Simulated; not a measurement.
Molecular dynamics on a 2×3×1 supercell (24 atoms) of BiB2N (ordering on zincblende), relaxed with r2SCAN. Forces come from PBE: constant energy and volume (NVE), velocities drawn at 200 K, steps of 2 fs. Spin polarisation is off, nuclei are classical, and the run is far too short for thermal averages. The structure comes from a prototype and may be hypothetical.

```yaml
crystal:
  lattice:
    - [5.6565772869, 0.0, 0.0]
    - [0.0, 8.4848659304, 0.0]
    - [0.0, 0.0, 6.5260675697]
  atoms:
    - { symbol: "N", position: [0.0, 0.0, 0.0] }
    - { symbol: B, position: [0.0, 0.1666666667, 0.8819061865] }
    - { symbol: Bi, position: [0.25, 0.1666666667, 0.5] }
    - { symbol: B, position: [0.25, 0.0, 0.1180938135] }
    - { symbol: "N", position: [0.0, 0.3333333333, 0.0] }
    - { symbol: B, position: [0.0, 0.5, 0.8819061865] }
    - { symbol: Bi, position: [0.25, 0.5, 0.5] }
    - { symbol: B, position: [0.25, 0.3333333333, 0.1180938135] }
    - { symbol: "N", position: [0.0, 0.6666666667, 0.0] }
    - { symbol: B, position: [0.0, 0.8333333333, 0.8819061865] }
    - { symbol: Bi, position: [0.25, 0.8333333333, 0.5] }
    - { symbol: B, position: [0.25, 0.6666666667, 0.1180938135] }
    - { symbol: "N", position: [0.5, 0.0, 0.0] }
    - { symbol: B, position: [0.5, 0.1666666667, 0.8819061865] }
    - { symbol: Bi, position: [0.75, 0.1666666667, 0.5] }
    - { symbol: B, position: [0.75, 0.0, 0.1180938135] }
    - { symbol: "N", position: [0.5, 0.3333333333, 0.0] }
    - { symbol: B, position: [0.5, 0.5, 0.8819061865] }
    - { symbol: Bi, position: [0.75, 0.5, 0.5] }
    - { symbol: B, position: [0.75, 0.3333333333, 0.1180938135] }
    - { symbol: "N", position: [0.5, 0.6666666667, 0.0] }
    - { symbol: B, position: [0.5, 0.8333333333, 0.8819061865] }
    - { symbol: Bi, position: [0.75, 0.8333333333, 0.5] }
    - { symbol: B, position: [0.75, 0.6666666667, 0.1180938135] }
kpoints:
  mp_grid: { grid: [2, 2, 2] }
hamiltonian:
  xc: pbe
scf:
  occupations: { method: fermi_dirac, width: 0.02 }
md:
  ensemble: nve
  temperature: 200
  timestep: 2.0
  n_steps: 20
  initial_velocities: maxwell_boltzmann
  seed: 3136
```

Run as `dft run input.yaml --threads 4 --pin off --max-ram 3686MiB --backend cpu --events-out ev --progress --plain --runs-dir out`.

Q: What wall time did it need on 4 threads of Arm Neoverse N1, on a shared host, and what peak of host memory did it reach?

A: About 120 s, with a peak of 1.2 GiB.

```csv
step,t (fs),T (K),free energy F from step 0 (meV/atom),kinetic energy (meV/atom),largest force (eV/Å)
0,0,200,0.0,24.8,0.29
1,2,196,0.5,24.3,0.37
2,4,188,1.6,23.2,0.69
3,6,178,2.8,22.1,1.00
4,8,171,3.6,21.2,1.25
5,10,171,3.7,21.2,1.41
6,12,183,2.2,22.7,1.46
7,14,209,-1.0,25.9,1.41
8,16,251,-6.2,31.1,1.33
9,18,311,-13.6,38.5,1.45
10,20,389,-23.3,48.2,1.58
11,22,490,-35.7,60.7,1.72
12,24,620,-51.7,76.8,1.94
13,26,792,-73.0,98.2,2.33
14,28,1019,-101.0,126.2,2.60
15,30,1303,-136.3,161.4,2.74
16,32,1641,-178.8,203.3,2.73
17,34,1985,-222.6,245.9,2.50
18,36,2214,-252.6,274.2,4.03
19,38,2199,-251.2,272.4,7.73
20,40,1946,-218.7,241.0,10.95
```

The temperature starts at 200 K, is lowest at step 4 (171 K, 8 fs) and ends at 1946 K. The free energy ends below that of the starting lattice, which is therefore no minimum: the cell is distorting and heats up. The conserved energy stays within 4.06 meV an atom. By the last step the atoms have moved 0.40 Å in the root mean square, the drift of the whole cell taken out, 0.75 Å at most.

Positions (Å) and forces (eV/Å) at step 20:
```
N    0.022  -0.026  -0.032    -0.356   0.993   0.231
B   -0.493   1.300   5.737     0.631   0.784  -0.309
Bi   1.389   1.431   3.298     0.434   0.408   0.010
B    1.337   0.117   0.798     0.843   2.554  -0.049
N    0.017   2.777  -0.125    -2.056  -1.081   0.655
B   -0.755   4.235   5.892    10.069  -0.038   0.703
Bi   1.430   4.287   3.262     0.216  -0.800  -0.633
B    1.348   2.458   0.632     0.294  -0.208  -0.263
N   -0.031   5.646  -0.127     0.046   0.038   0.442
B    0.623   7.065   5.897    -4.905  -0.457   0.508
Bi   1.426   7.070   3.228    -0.504   0.389  -1.422
B    1.364   5.937   0.597    -0.165  -0.934   0.095
N    2.785  -0.013   0.065    -0.274   0.780  -0.255
B    3.322   1.342   5.859    -1.494  -0.223  -0.703
Bi   4.259   1.408   3.225    -0.522  -0.626  -0.167
B    4.260   0.555   0.639    -0.493  -3.190   0.252
N    2.744   2.815   0.044     2.590  -1.348  -0.797
B    3.514   4.260   5.980   -10.832  -0.437   1.565
Bi   4.273   4.230   3.262    -0.264   1.059  -1.684
B    4.223   2.212   0.547     0.210   1.039   0.881
N    2.756   5.606   0.021     0.828   0.503  -0.745
B    2.145   7.086   6.007     5.272  -0.425   0.569
Bi   4.222   7.070   3.311     0.399  -0.188   0.129
B    4.239   5.255   0.610     0.031   1.410   0.987
```

Where bands overlap the cell is a metal at that level, and these k meshes limit energies, forces and stress. Overlaps of a few tenths of an eV in semilocal functionals can be an artefact that a hybrid or GW lifts.
